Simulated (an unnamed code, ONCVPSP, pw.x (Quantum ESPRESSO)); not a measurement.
# From atom to crystal: ONCV potential for lanthanum (La)

La (Z = 57), optimised norm-conserving Vanderbilt (ONCV), made with ONCVPSP 4.0.1.1 (patched build) (PBEsol, scalar-relativistic). Core [Kr] 4d10, reference 5s2 5p6 5d1 6s2. Waves: 5s+6s: rc 2.60 bohr, ncon 3, nbas 7, qcut 6 1/bohr, 2 projectors; 5p: rc 2.50 bohr, ncon 3, nbas 6, qcut 7.2 1/bohr, 2 projectors, debl 1.9 Ha; 5d: rc 3.40 bohr, ncon 5, nbas 10, qcut 3.9 1/bohr, 2 projectors, debl 0.6 Ha; f scattering state at 0.06 Ha: rc 2.70 bohr, ncon 3, nbas 6, qcut 4 1/bohr, 2 projectors, debl 2.6 Ha. Local part: polynomial inside 2.05 bohr (lpopt 2, dvloc0 3 Ha). Core correction: Teter function, fcfact 3.5, rcfact 1.6.

In the f channel the program set the typed energies aside and used -0.161, 2.439 Ha.

Crystal test: bcc La in pw.x 7.5, no spin, 11³ k-points, Fermi–Dirac smearing 0.01 Ry, cutoffs 50/200 Ry. The lattice is a test structure that the element need not adopt, and mesh and smearing are coarse.

pw.x input:

```
&control
  calculation='scf', prefix='x', pseudo_dir='./', outdir='./tmp', tstress=.true., disk_io='low'
/
&system
  ibrav=0, nat=1, ntyp=1, ecutwfc=50, ecutrho=200, nbnd=13,
  occupations='smearing', smearing='fd', degauss=0.01
/
&electrons
  conv_thr=1e-09, mixing_beta=0.4, electron_maxstep=70
/
ATOMIC_SPECIES
La 1.0 La.UPF
CELL_PARAMETERS angstrom
  -2.05936622 2.05936622 2.05936622
  2.05936622 -2.05936622 2.05936622
  2.05936622 2.05936622 -2.05936622
ATOMIC_POSITIONS crystal
La 0.0000 0.0000 0.0000
K_POINTS automatic
11 11 11 0 0 0
```

```bash
pw.x < La.scf.in > La.scf.out
```

Q: How does the run end?

A: It converges; the pressure is 0.44 GPa against 0.10 GPa from all-electron LAPW.  The log shows:

```
     c_bands:  1 eigenvalues not converged
     c_bands:  1 eigenvalues not converged
     c_bands:  4 eigenvalues not converged
     c_bands:  5 eigenvalues not converged
     [... 3 repeated lines left out ...]
     total energy              =     -70.69352230 Ry
     estimated scf accuracy    <       0.00316953 Ry
     iteration #  2     ecut=    50.00 Ry     beta= 0.40
     total energy              =     -70.69352332 Ry
     estimated scf accuracy    <       0.00050876 Ry
     iteration #  3     ecut=    50.00 Ry     beta= 0.40
     [... 9 repeated lines left out ...]
     total energy              =     -70.69365162 Ry
     estimated scf accuracy    <       0.00003876 Ry
     iteration #  4     ecut=    50.00 Ry     beta= 0.40
     [... 6 repeated lines left out ...]
     total energy              =     -70.69365855 Ry
     estimated scf accuracy    <       0.00000414 Ry
     iteration #  5     ecut=    50.00 Ry     beta= 0.40
     [... 3 repeated lines left out ...]
     total energy              =     -70.69365985 Ry
     estimated scf accuracy    <       0.00000018 Ry
     iteration #  6     ecut=    50.00 Ry     beta= 0.40
     [... 2 repeated lines left out ...]
     total energy              =     -70.69365989 Ry
     estimated scf accuracy    <       0.00000002 Ry
     iteration #  7     ecut=    50.00 Ry     beta= 0.40
     [... 3 repeated lines left out ...]
     the Fermi energy is    11.8008 ev
!    total energy              =     -70.69365990 Ry
     estimated scf accuracy    <          2.6E-10 Ry
     smearing contrib. (-TS)   =      -0.01040595 Ry
     The total energy is F=E-TS. E is the sum of the following terms:
     one-electron contribution =      -3.75257842 Ry
     hartree contribution      =       6.96844822 Ry
     xc contribution           =     -17.32304560 Ry
     ewald contribution        =     -56.57607815 Ry
     convergence has been achieved in   7 iterations
          total   stress  (Ry/bohr**3)                   (kbar)     P=        4.39
```

Time and hardware: one of the runs behind this, made with ONCVPSP, needed 8.5 s of wall time on one thread of Arm Neoverse N1. Launch command: `oncvpsp.x < La.dat > La.out`. The host was shared with other jobs.
